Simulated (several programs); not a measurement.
What each method gives for KH (honeycomb monolayer)

KH as a honeycomb monolayer, relaxed with r2SCAN in the unnamed code, was computed with several methods. The sheet's in-plane cell has a = 4.477 Å, b = 4.477 Å (γ = 120.0°), and its outermost atoms lie 0.00 Å apart along the normal. K is surrounded by 3 H at 2.59 Å; H is surrounded by 3 K at 2.59 Å. These are computed values for a spin-unpolarised cell that may be hypothetical; none is a measurement.

```
CELL_PARAMETERS angstrom
4.47743 0.00000 0.00000
-2.23872 3.87757 0.00000
0.00000 0.00000 24.60000
ATOMIC_POSITIONS crystal
K 0.33333 0.66667 0.33333
H 0.66667 0.33333 0.33333
```
Periodic in the plane only; c spans the vacuum.

Gaps and times are for a single point on this cell. Times are rough, from shared hosts (AMD EPYC 7R13 Processor; Arm Neoverse V1; NVIDIA H100 80GB HBM3), and each method has its own mesh and cell size. PM6 (MOPAC), PM7 (MOPAC), GFN1-xTB (tblite), GFN2-xTB (tblite) treat a cluster of cells at its zone centre, which samples few k points: where these miss a band edge, the gap comes out too large for that reason alone. Gaps from k meshes are read at a limited set of points (mesh, symmetry points, PBE's band edges), so each method's own least gap may be somewhat smaller. xTB and the PM methods were fitted mostly to molecules, and can miss a solid's gap by electronvolts. Minimal bases can be far off for gaps. Times of the plane-wave ladder aren't listed, since it ran on unlike processors and cards. GLLB-SC's gap includes the derivative discontinuity. d marks a direct gap, i an indirect one (no mark: not told apart), a dash a value that wasn't computed or didn't pass its checks.

```tsv
method	kind	gap (eV)	atoms computed	processor time
PM7 (MOPAC)	semi-empirical	6.58	cluster	–
PM6 (MOPAC)	semi-empirical	5.74	cluster	–
GFN1-xTB (tblite)	tight binding	3.99	cluster	–
GFN2-xTB (tblite)	tight binding	5.03	cluster	–
light PBE (260 eV and a coarse mesh)	light plane-wave	2.99 i	2	2.6 s
LDA	semilocal	3.05 i	2	–
PBE	semilocal	3.00 i	2	–
PBE/single zeta (GPAW)	small basis	2.93 i	2	–
HSE06	hybrid	3.78 i	2	–
LC-ωPBE	hybrid	7.74 i	2	–
r2SCAN	semilocal	3.57 i	2	–
GLLB-SC (GPAW)	model potential	9.05	2	–
PBE0	hybrid	4.43 i	2	–
Hartree-Fock	exact exchange	7.69 i	2	–
```

Against HSE06 (3.78 eV) and with closed or daggered gaps left aside, the nearest gap at the points sampled is that of GFN1-xTB (tblite) (+0.21 eV) and the farthest that of GLLB-SC (GPAW) (+5.27 eV). HSE06 is only a yardstick of convenience, and nearness to it can be luck.
